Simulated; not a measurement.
InGa3N4 as one 8-atom ordering (Pm) on the wurtzite lattice at its r2SCAN geometry, run in a plane-wave code at 4 levels of theory. All values are calculated for a non-magnetic cell, which may be hypothetical.

The PBE+SOC input:
```yaml
crystal:
  lattice:
    - [5.3220382717, 0.0, 0.0054915285]
    - [0.0, 3.2631556949, 0.0]
    - [0.0058291759, 0.0, 5.6926638777]
  atoms:
    - { symbol: Ga, position: [0.0008695997, 0.0, 0.6726100059] }
    - { symbol: Ga, position: [-0.0015240203, 0.5, 0.1601749428] }
    - { symbol: Ga, position: [0.50351501, 0.5, 0.8337220684] }
    - { symbol: In, position: [0.5001270659, 0.0, 0.3354552351] }
    - { symbol: "N", position: [0.6327136254, 0.0, 0.6874857659] }
    - { symbol: "N", position: [0.6379376028, 0.5, 0.1432923456] }
    - { symbol: "N", position: [0.1310413623, 0.5, 0.832146148] }
    - { symbol: "N", position: [0.0953197542, 0.0, 0.3351134883] }
kpoints:
  mp_grid: { grid: [6, 8, 4] }
  band_path:
    path:
      - [0.0, 0.0, 0.0]
      - [0.0, -0.5, 0.0]
      - [0.0, -0.5, -0.5]
      - [0.0, 0.0, -0.5]
      - [-0.5, 0.0, -0.5]
      - [-0.5, -0.5, -0.5]
      - [-0.5, -0.5, 0.0]
      - [-0.5, 0.0, 0.0]
    npoints: 1
hamiltonian:
  xc: pbe
scf:
  occupations: { method: fermi_dirac, width: 0.02 }
  n_extra_bands: 12
magnetization:
  noncollinear: true
  spin_orbit: true
output:
  forces: true
  stress: true
  eigenvalues: true
```

Main results, then, where recorded, the levels near the gap in eV from the Fermi energy (columns number the bands from 0), one row a point of the path (Γ, Z, D, B, A, E, C₂, Y₂):
```
Crystal: 8 atoms, lattice volume = 98.862 Å³
Symmetry: 2 space group operations + 2 with time reversal
Magnetic group: BNS 6.19 (UNI 26)
```
```
Basis set: ecut = 420 eV, 1933 PW (Γ)
k-points: 70 of 192 (time reversal used)
SCF 1 converged in 10 iterations: F = -18487.147902 eV  dr2 = 6.15e-8
Free energy (F): -18487.147902 eV
Fermi energy:    10.376814 eV
--- Forces (eV/Å), atoms counted from 1 ---
  atom   1  Ga      0.03681      0.00000    -0.00139
  atom   2  Ga      0.08485      0.00000    -0.00013
  atom   3  Ga    -0.07228      0.00000    -0.05919
  atom   4  In    -0.05585      0.00000      0.04021
  atom   5  N     -0.00351      0.00000    -0.02701
  atom   6  N     -0.01940      0.00000      0.04359
  atom   7  N       0.00446      0.00000    -0.00337
  atom   8  N       0.02493      0.00000      0.00729
--- Stress (GPa, compression-positive) ---
        5.565051       0.000000       0.036790
        0.000000       5.352780       0.000000
        0.036790       0.000000       5.377726
  P = ⅓ Tr σ = 5.4319 GPa (54.319 kbar)
```
```tsv
band_66	band_67	band_68	band_69	band_70	band_71	band_72	band_73	band_74	band_75	band_76	band_77
-0.746	-0.746	-0.639	-0.639	-0.504	-0.504	0.501	0.501	3.029	3.029	4.157	4.157
-2.551	-2.551	-2.509	-2.509	-2.361	-2.361	4.514	4.514	4.926	4.926	5.221	5.221
-2.654	-2.654	-1.646	-1.646	-1.441	-1.441	3.922	3.922	4.044	4.044	4.333	4.333
-1.321	-1.321	-1.297	-1.297	-0.784	-0.784	2.771	2.771	3.093	3.093	4.657	4.657
-2.022	-2.022	-2.006	-2.006	-1.206	-1.206	3.338	3.338	4.033	4.033	4.161	4.161
-2.384	-2.384	-2.046	-2.046	-1.953	-1.953	3.211	3.211	3.238	3.238	3.395	3.395
-2.337	-2.337	-2.313	-2.313	-1.615	-1.615	4.396	4.396	4.610	4.610	4.906	4.906
-1.323	-1.323	-0.990	-0.990	-0.796	-0.796	2.613	2.613	2.929	2.929	3.469	3.469
```

With PBE+SOC the gap is 1.01 eV and direct, at Γ.

Question: In the first input these blocks are replaced (the band path and keys that only write files left aside):
```yaml
hamiltonian:
  xc: r2scan
scf:
  occupations: { method: fixed }
  n_extra_bands: 6
```
(magnetization left out)
What comes out?

Answer:
```
Basis set: ecut = 500 eV, 2489 PW (Γ)
k-points: 70 of 192 (time reversal used)
SCF 1 converged in 8 iterations: F = -18525.619817 eV  dr2 = 3.23e-8
Free energy (F): -18525.619817 eV
Fermi energy:    9.619992 eV
--- Forces (eV/Å), atoms counted from 1 ---
  atom   1  Ga    -0.00045      0.00000      0.00002
  atom   2  Ga    -0.00003      0.00000      0.00092
  atom   3  Ga    -0.00252      0.00000      0.00099
  atom   4  In    -0.00051      0.00000      0.00066
  atom   5  N       0.00085      0.00000    -0.00155
  atom   6  N       0.00046      0.00000    -0.00033
  atom   7  N       0.00193      0.00000    -0.00059
  atom   8  N       0.00029      0.00000    -0.00012
--- Stress (GPa, compression-positive) ---
       -0.003306       0.000000      -0.002720
        0.000000      -0.006414       0.000000
       -0.002719       0.000000      -0.005161
  P = ⅓ Tr σ = -0.0050 GPa (-0.050 kbar)
```
```tsv
band_33	band_34	band_35	band_36	band_37	band_38
-0.246	-0.137	0.000	1.361	4.023	5.153
-2.103	-2.043	-1.901	5.456	5.903	6.245
-2.191	-1.177	-0.960	4.886	5.039	5.344
-0.839	-0.820	-0.286	3.678	4.044	5.696
-1.555	-1.534	-0.718	4.264	5.012	5.156
-1.923	-1.564	-1.499	4.164	4.171	4.337
-1.873	-1.868	-1.132	5.377	5.610	5.903
-0.850	-0.489	-0.299	3.534	3.872	4.432
```
With r2SCAN the gap is 1.36 eV and direct, at Γ. The mean stress is close to zero (0.00 GPa).

HSE06. Against the first input these blocks differ (the band path and keys that only write files left aside):
```yaml
kpoints:
  mp_grid: { grid: [4, 4, 4] }
hamiltonian:
  xc: hse06
scf:
  occupations: { method: fixed }
  n_extra_bands: 6
```
(magnetization left out)

```
Basis set: ecut = 420 eV, 1933 PW (Γ)
k-points: 30 of 64 (time reversal used)
SCF 1 stopped early in 4 iterations: F = -18484.961081 eV  dr2 = 2.29e-5
Exchange kernel: α = 0.2500, screened, ω = 0.2079 Å⁻¹, Wigner–Seitz truncation, v(0) = 1031.2655 eV·Å³, q-mesh 4×4×4
SCF 2 stopped early in 7 iterations: F = -18490.259636 eV  dr2 = 6.38e-6
hybrid outer 1: dexx = +3.792e-2 eV, tail = 1.10e-4 eV
SCF 3 converged in 6 iterations: F = -18490.258393 eV  dr2 = 6.39e-10
hybrid outer 2: dexx = +2.471e-6 eV, tail = 4.81e-8 eV, Δε = 3.33e-3 eV, ΔF = 3.97e-3 eV/Å
Free energy (F): -18490.258393 eV
Fermi energy:    9.072776 eV
--- Forces (eV/Å), atoms counted from 1 ---
  atom   1  Ga      0.01184      0.00000    -0.00283
  atom   2  Ga      0.00852      0.00000      0.00290
  atom   3  Ga      0.00638      0.00000      0.00567
  atom   4  In      0.03114      0.00000    -0.02768
  atom   5  N     -0.05422      0.00000    -0.11054
  atom   6  N     -0.10092      0.00000      0.14109
  atom   7  N     -0.00622      0.00000    -0.00338
  atom   8  N       0.10353      0.00000    -0.00525
--- Stress (GPa, compression-positive) ---
       -0.760415       0.000000       0.026007
        0.000000      -0.137905       0.000000
        0.026007       0.000000      -0.611346
  P = ⅓ Tr σ = -0.5032 GPa (-5.032 kbar)
```
```tsv
band_33	band_34	band_35	band_36	band_37	band_38
-0.224	-0.119	0.000	2.172	4.881	5.982
-2.204	-2.126	-1.981	6.228	6.730	7.180
-2.283	-1.212	-0.993	5.670	5.886	6.138
-0.853	-0.841	-0.310	4.539	4.908	6.589
-1.606	-1.600	-0.780	5.133	5.882	6.022
-1.993	-1.642	-1.545	4.907	4.947	5.130
-1.930	-1.921	-1.162	6.185	6.464	6.721
-0.868	-0.501	-0.328	4.382	4.730	5.241
```

The HSE06 gap is direct at Γ: 2.17 eV. The mean pressure at these positions is -0.5 GPa, compression counted positive. (The program warns that its thresholds are loose for a hybrid's stress.)

PBE0. Against the first input these blocks differ (the band path and keys that only write files left aside):
```yaml
kpoints:
  mp_grid: { grid: [4, 4, 4] }
hamiltonian:
  xc: pbe0
scf:
  occupations: { method: fixed }
  n_extra_bands: 6
```
(magnetization left out)

```
Basis set: ecut = 420 eV, 1933 PW (Γ)
k-points: 30 of 64 (time reversal used)
SCF 1 stopped early in 4 iterations: F = -18484.957997 eV  dr2 = 2.30e-5
SCF 2 stopped early in 7 iterations: F = -18489.940568 eV  dr2 = 8.11e-6
hybrid outer 1: dexx = +4.900e-2 eV, tail = 1.30e-4 eV
SCF 3 converged in 6 iterations: F = -18489.939445 eV  dr2 = 5.13e-10
hybrid outer 2: dexx = +2.347e-6 eV, tail = 5.69e-8 eV, Δε = 2.75e-3 eV, ΔF = 3.80e-3 eV/Å
Free energy (F): -18489.939445 eV
Fermi energy:    8.693515 eV
--- Forces (eV/Å), atoms counted from 1 ---
  atom   1  Ga      0.00973      0.00000    -0.00309
  atom   2  Ga      0.00521      0.00000      0.00307
  atom   3  Ga      0.00761      0.00000      0.00791
  atom   4  In      0.03160      0.00000    -0.02868
  atom   5  N     -0.05363      0.00000    -0.11235
  atom   6  N     -0.10108      0.00000      0.14149
  atom   7  N     -0.00574      0.00000    -0.00305
  atom   8  N       0.10636      0.00000    -0.00538
--- Stress (GPa, compression-positive) ---
       -0.920394       0.000000       0.024033
        0.000000      -0.318698       0.000000
        0.024033       0.000000      -0.784365
  P = ⅓ Tr σ = -0.6745 GPa (-6.745 kbar)
```
```tsv
band_33	band_34	band_35	band_36	band_37	band_38
-0.209	-0.104	0.000	2.856	5.612	6.723
-2.222	-2.143	-1.999	6.966	7.471	7.939
-2.305	-1.218	-0.998	6.401	6.624	6.880
-0.856	-0.847	-0.317	5.279	5.645	7.334
-1.618	-1.615	-0.792	5.878	6.627	6.766
-2.003	-1.653	-1.554	5.632	5.675	5.859
-1.942	-1.932	-1.170	6.929	7.209	7.463
-0.873	-0.500	-0.334	5.116	5.462	5.975
```

With PBE0 the gap is 2.86 eV and direct, at Γ. With the atoms held, the mean pressure is -0.7 GPa (compression positive). (The program warns that its thresholds are loose for a hybrid's stress.)

Small level splittings and stresses of the hybrids carry the error of their coarser meshes.

Totals of different functionals, or with and without spin-orbit coupling, can't be compared.

Only the levels marked +SOC include spin-orbit coupling.

The meshes of the hybrids are coarse, so their gaps aren't converged to the digits shown.

Timing: 7 timed runs behind this (inputs of 8 atoms) needed 14 s to 2.2 min of wall time each (median 63 s), on 4 threads of Arm Neoverse V2. For example: PBE band structure, 14 s; r2SCAN single point, 21 s; r2SCAN relaxation, 60 s; PBE relaxation, 63 s; PBE0 single point, 2.1 min; HSE06 single point, 2.2 min. Launch command: `dft run input.yaml --threads 4 --pin off --max-ram 6451MiB --backend cpu --events-out ev --progress --plain --runs-dir out`. Each time covers all that its run computed. The hosts were shared, and the program was a development build.
